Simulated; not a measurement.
These are results of DFT PBE, scalar-relativistic, plane waves, PAW, not measurements. Settings: cutoff 420 eV, Γ-centred meshes spaced at most about 0.3 Å⁻¹, and about 0.25 Å⁻¹ or finer for metals (2π included), Gaussian smearing. Collinear spin in cells that started with moments and kept them past the coarse steps, no spin elsewhere.

Temperature and zero-point effects are left out.

Two forms of NbVS3 were relaxed alike.

A. (site moments V 3.2 μB)

```
Nb V S
1.0
     4.77231    0.00000    0.00000
     0.00000    4.77231    0.00000
     0.00000    0.00000    4.77231
Nb V S
1 1 3
Direct
  0.50000 0.50000 0.50000
  0.00000 0.00000 0.00000
  0.00000 0.50000 0.50000
  0.50000 0.00000 0.50000
  0.50000 0.50000 0.00000
```

B. (site moments Nb -1.1; V 2.3 μB)

```
Nb V S
1.0
     4.94051    0.00000    0.00000
     0.00000    4.94051    0.00000
     0.00000    0.00000    4.62198
Nb V S
1 1 3
Direct
  0.00000 0.00000 0.00000
  0.50000 0.50000 0.50000
  0.00000 0.50000 0.50000
  0.50000 0.00000 0.50000
  0.00000 0.00000 0.50000
```

Question: Which would you expect to be lower, and how large is the difference?

Answer: A is lower, by 0.59 eV/atom. A has the cubic perovskite type, space group Pm-3m (No. 221), 21.7 Å³/atom and no gap on its mesh; B has space group P4/mmm (No. 123), 22.6 Å³/atom and no gap. Counting S atoms around Nb and V (those within 1.25 times the shortest such distance or 1.15 times the sum of covalent radii, 1.27 where that leaves under three; a plus sign parts nearer from farther groups; the shortest distance is added where it exceeds 1.18 times the sum of covalent radii), A has Nb 6, V 12 from 3.4 Å and B has Nb 2+8, V 4. Their magnetic states differ too, which can make part of the margin. The denser one is the lower, and pressure would at first widen the difference. Both come from invented guesses. A third cell relaxed alike, in P4mm, lies 0.51 eV/atom below the lower of the two.

No Hubbard U is applied to the 3d shell of V. Another magnetic order may lie lower. Cells relaxed within their symmetry can be saddle points.

Timing: 3 of the runs behind this (PBE cell relaxation; inputs of 5 atoms) took 27 to 79 s of wall time each, on one thread of AMD EPYC 9R45 (Zen 5). Launch command: `dft run input.yaml --threads 1 --pin off --max-ram 2560MiB --backend cpu --events-out ev --progress --plain --runs-dir out`. The hosts were shared, so the times are rough. The program was a development build.
